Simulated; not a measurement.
A relaxation computed with an electronic-structure code, from input to last step.

```yaml
crystal:
  lattice:
    - [1.6417387551, 0.9478583122, 6.3565639604]
    - [-1.6417387551, 0.9478583122, 6.3565639604]
    - [0.0, -1.8957166244, 6.3565639604]
  atoms:
    - { symbol: Li, position: [0.0, 0.0, 0.0] }
    - { symbol: Sn, position: [0.7484, 0.7484, 0.7484] }
    - { symbol: Sn, position: [0.5849, 0.5849, 0.5849] }
basis:
  ecutwfc: 420
kpoints:
  mp_grid: { grid: [6, 6, 6] }
hamiltonian:
  xc: pbe
scf:
  occupations: { method: gaussian, width: 0.1 }
  lower_state_search: "off"
output:
  forces: true
  stress: true
  eigenvalues: true
relax:
  adjacent_minimum: "off"
  f_tol: 0.04
  max_steps: 70
  cell: { stress_tol: 0.4 }
```

```bash
dft run input.yaml --threads 1 --pin off --max-ram 2560MiB --backend cpu --events-out ev --progress --plain --runs-dir out
```

All numbers below come from an electronic-structure code, DFT PBE, scalar-relativistic, plane waves, PAW.

Of 7 frames 7 are shown, positions in Å and forces in eV/Å; the SCF threshold varies from step to step. Steps run on the plane waves of an earlier cell, with a Pulay correction in the pressure. The basis is chosen afresh for the last frame, the zero of the energies, and at times for earlier ones too; energy and pressure step there, also at an unchanged geometry.

```xyz
3
Lattice="1.6417 0.9479 6.3566 -1.6417 0.9479 6.3566 0.0000 -1.8957 6.3566" Properties=species:S:1:pos:R:3:forces:R:3 pbc="T T T" step=1 free_energy_over_end_meV_per_atom=523.56 pressure_GPa=15.06
Li    0.0000    0.0000    0.0000    0.0000    0.0000    0.0346
Sn    0.0000    0.0000   14.2718    0.0000    0.0000    2.5169
Sn    0.0000    0.0000   11.1539    0.0000    0.0000   -2.5515
3
Lattice="1.6823 0.9713 6.5073 -1.6823 0.9713 6.5073 0.0000 -1.9425 6.5073" Properties=species:S:1:pos:R:3:forces:R:3 pbc="T T T" step=2 free_energy_over_end_meV_per_atom=194.65 pressure_GPa=6.09
Li    0.0000    0.0000    0.0020    0.0000    0.0000    0.0112
Sn    0.0000    0.0000   14.8078    0.0000    0.0000    1.2154
Sn    0.0000    0.0000   11.2189    0.0000    0.0000   -1.2266
3
Lattice="1.6763 0.9678 6.6756 -1.6763 0.9678 6.6756 0.0000 -1.9356 6.6756" Properties=species:S:1:pos:R:3:forces:R:3 pbc="T T T" step=3 free_energy_over_end_meV_per_atom=70.74 pressure_GPa=5.03
Li    0.0000    0.0000    0.0032    0.0000    0.0000   -0.0134
Sn    0.0000    0.0000   15.3941    0.0000    0.0000    0.4899
Sn    0.0000    0.0000   11.3045    0.0000    0.0000   -0.4765
3
Lattice="1.7563 1.0140 6.6762 -1.7563 1.0140 6.6762 0.0000 -2.0280 6.6762" Properties=species:S:1:pos:R:3:forces:R:3 pbc="T T T" step=4 free_energy_over_end_meV_per_atom=9.47 pressure_GPa=1.79
Li    0.0000    0.0000    0.0015    0.0000    0.0000   -0.0181
Sn    0.0000    0.0000   15.5539    0.0000    0.0000   -0.4052
Sn    0.0000    0.0000   11.1487    0.0000    0.0000    0.4233
3
Lattice="1.7816 1.0286 6.8126 -1.7816 1.0286 6.8126 0.0000 -2.0572 6.8126" Properties=species:S:1:pos:R:3:forces:R:3 pbc="T T T" step=5 free_energy_over_end_meV_per_atom=7.02 pressure_GPa=-1.24
Li    0.0000    0.0000   -0.0005    0.0000    0.0000   -0.0140
Sn    0.0000    0.0000   15.7994    0.0000    0.0000    0.3157
Sn    0.0000    0.0000   11.4507    0.0000    0.0000   -0.3018
3
Lattice="1.7703 1.0221 6.7618 -1.7703 1.0221 6.7618 0.0000 -2.0442 6.7618" Properties=species:S:1:pos:R:3:forces:R:3 pbc="T T T" step=6 free_energy_over_end_meV_per_atom=0.76 pressure_GPa=-0.19
Li    0.0000    0.0000   -0.0019    0.0000    0.0000   -0.0013
Sn    0.0000    0.0000   15.7140    0.0000    0.0000    0.0364
Sn    0.0000    0.0000   11.3344    0.0000    0.0000   -0.0352
3
Lattice="1.7703 1.0221 6.7618 -1.7703 1.0221 6.7618 0.0000 -2.0442 6.7618" Properties=species:S:1:pos:R:3:forces:R:3 pbc="T T T" step=7 free_energy_over_end_meV_per_atom=0.00 pressure_GPa=-0.19
Li    0.0000    0.0000   -0.0019    0.0000    0.0000   -0.0012
Sn    0.0000    0.0000   15.7140    0.0000    0.0000    0.0380
Sn    0.0000    0.0000   11.3344    0.0000    0.0000   -0.0368
```

The start puts this composition into another compound's structure type, which needn't suit it. At the end the space group is R3m (tolerance 0.05 Å).

It took 15 s on 1 thread of Intel(R) Xeon(R) 6975P-C (Granite Rapids), on a shared host, peak memory 0.42 GiB.

The k mesh is coarse.